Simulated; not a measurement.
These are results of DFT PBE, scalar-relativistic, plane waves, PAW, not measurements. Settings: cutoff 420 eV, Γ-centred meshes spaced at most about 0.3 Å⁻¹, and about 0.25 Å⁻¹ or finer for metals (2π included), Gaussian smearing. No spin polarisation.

Temperature and zero-point effects are left out.

Question: Which of these relaxed structures of Zn2Sb3O2 is the lowest in energy?
A. Space group P4mm (No. 99), tetragonal, a = 3.024 Å, c = 14.656 Å. Zn on its first site has 5 O at 2.11–2.14 Å; around Zn on its second site lie 5 O at 2.14–2.24 Å, 8 Zn at 3.02–3.03 Å and 1 Sb at 3.19 Å; Sb on its first site is surrounded by 5 Sb at 3.02–3.03 Å and 1 O at 3.16 Å; O on its first site has 5 Zn at 2.11–2.14 Å; 3 more sites not described.
B. Space group P3m1 (No. 156), trigonal, a = 3.272 Å, c = 14.664 Å. Around Zn on its first site lie 3 O at 2.01 Å and 1 Sb at 2.76 Å; around Zn on its second site lie 4 O at 2.00–2.01 Å; around Sb on its first site lie 1 O at 2.29 Å and 7 Sb at 3.18–3.27 Å; around O on its first site lie 4 Zn at 2.00–2.01 Å; 3 more sites not described.

Answer: B. The other, A, lies 74 meV/atom higher. Counting Sb or Zn atoms around O (for each partner element, those within 1.25 times its shortest distance or 1.15 times the sum of covalent radii, where it is the nearest in units of that sum or under 1.3): B has O 4; A has O 5. A holds Sb–Sb nets (shortest 3.02 Å); in B the shortest Sb–Sb distance is 3.08 Å, near bonding range too. Origin: A, invented; B, invented, then shaken at random and relaxed again.

Weakly bound directions are ill-defined at this level, which has no dispersion term (P4mm), and this can change margins and order among such cells. Spin–orbit coupling, which can matter for Sb, is left out. In P3m1, P4mm an odd number of electrons in the primitive cell allows no gap without spin; a larger cell or a magnetic state could open one. Cells relaxed within their symmetry can be saddle points. Some types were kept out of the candidates beforehand, so the set may lack a known form.
